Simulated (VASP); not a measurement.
Wanted: the native input for a VASP 6.6.1 run.

```
Task                   : single point
Functional             : PBE
Dispersion             : D3(BJ)
Potentials or basis    : VASP PAW PBE potentials, release 64 (Al, N)
Cutoff                 : 520 eV
k mesh                 : 6 × 6 × 1
Occupations            : gaussian, width 0.1 eV
Spin                   : no spin polarisation
Dipole correction      : yes
Further INCAR settings : ALGO = Normal; EDIFF = 1e-06; NBANDS = 11
```

The structure of AlN lies in POSCAR:

```
AlN
1.0
    3.2583480477      0.0000000000      0.0000000000
   -1.6291740239      2.8218121837      0.0000000000
    0.0000000000      0.0000000000     28.0000000000
Al N
1 1
Direct
    0.3333333333      0.6666666667      0.5068571429
    0.6666666667      0.3333333333      0.4931428571
```

The cell was built by a generator and needn't be a form met in nature.

These files were run (other wordings do the same):

INCAR

```
PREC = Accurate
ENCUT = 520
EDIFF = 1E-6
ISMEAR = 0
SIGMA = 0.1
LREAL = F
LASPH = T
NELM = 100
ALGO = Normal
ISIF = 2
LWAVE = F
LCHARG = F
LDIPOL = T
IDIPOL = 3
DIPOL = 0.5 0.5 0.500
GGA = PE
IVDW = 12
NBANDS = 11
```

KPOINTS

```
regular mesh
0
Gamma
  6 6 1
```

Potentials or basis: VASP PAW PBE potentials, release 64 (Al, N).

The run is started by

```console
$ cat potpaw_PBE.64/Al/POTCAR potpaw_PBE.64/N/POTCAR > POTCAR
$ mpirun -np 1 vasp_std > vasp.out
```

Results of the run:

The largest force is 2.379 eV/Å and the band gap on the k mesh is 1.97 eV, indirect (least direct gap 2.46 eV). The dispersion energy per atom is -0.084 eV.

It took 68 s on 1 thread of AMD EPYC 7R43 64-Core Processor (Zen 3), with other jobs on the host, peak memory 0.28 GiB.
